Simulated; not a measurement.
ZnCd3S4: rattling a relaxed structure

It was reached by relaxing an invented guess, and it needn't be the stable form of this composition.

Theory: DFT PBE, scalar-relativistic, plane waves, PAW. Plane waves to 420 eV, a k mesh through Γ of 8×8×4 on the computed 8-atom cell and Gaussian smearing (0.02 eV); no spin polarisation.

The cell below (8 atoms, space group P-4m2 (No. 115)) is relaxed within its symmetry.

```yaml
crystal:
  lattice:
    - [4.08704, 0.00000, 0.00000]
    - [0.00000, 4.08704, 0.00000]
    - [0.00000, 0.00000, 11.70780]
  atoms:
    - { symbol: Zn, position: [0.00000, 0.00000, 0.00000] }
    - { symbol: Cd, position: [0.50000, 0.50000, 0.23825] }
    - { symbol: Cd, position: [0.00000, 0.00000, 0.50000] }
    - { symbol: Cd, position: [0.50000, 0.50000, 0.76175] }
    - { symbol: S, position: [0.50000, 0.00000, 0.36912] }
    - { symbol: S, position: [0.00000, 0.50000, 0.63088] }
    - { symbol: S, position: [0.50000, 0.00000, 0.89306] }
    - { symbol: S, position: [0.00000, 0.50000, 0.10694] }
```

For the test it was strained at random (σ = 1.5 % a component), the atoms were moved at random (σ = 0.10 Å), and all was relaxed again on a coarse 4×4×1 mesh (in the run’s order of axes) with 0.10 eV smearing, with no symmetry imposed.

Question: Does it come back?

Answer: It returns, within 1 meV/atom of the unmoved cell on that mesh and with the same symmetry when read at 0.1 Å (C222 at 0.01 Å, so small strains and shifts remain). So it is stable against the distortions that fit this cell and that this random move excites. Modes that don't fit the cell aren't tested.

Wall time of the runs with 8 atoms in the input, where recorded: PBE single point, 1.5 s; PBE cell relaxation (2 runs), 19 to 30 s each. They ran on 4 threads of Arm Neoverse V2. Launch command: `dft run input.yaml --threads 4 --pin off --max-ram 8192MiB --backend cpu --events-out ev --progress --plain --runs-dir out`. Each time covers all that its run computed. The hosts were shared, so the times are rough. The program was a development build.
